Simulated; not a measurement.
## Equation of state of rhodium, fcc

Computed with DFT, LDA (PW92), plane waves (420 eV) with PAW, scalar-relativistic. The PAW files were generated under PBE, with cores re-solved for the functional.

The cell is scaled uniformly from the relaxed one, with fractional coordinates and shape fixed. Energies are extrapolated to zero smearing, pressures are those at the given smearing. Magnetic state: non-magnetic.

| V (Å³/atom) | E − E₀ (meV/atom) | P (GPa) |
| --- | --- | --- |
| 11.638 | 242.0 | 55.83 |
| 12.167 | 97.9 | 32.57 |
| 12.697 | 22.1 | 14.29 |
| 13.226 | 0.0 | -0.07 |
| 13.755 | 19.9 | -11.33 |
| 14.284 | 72.9 | -20.13 |
| 14.813 | 151.5 | -26.96 |

Problem. Fit a third-order Birch-Murnaghan equation.

Solution. V₀ = 13.22 Å³/atom, B₀ = 318 GPa, B₀′ = 5.1.

Run times: 7 timed runs behind this took 2.7 to 3.1 s of wall time each (median 2.8 s), on 4 threads (processor not recorded). The program was a development build.
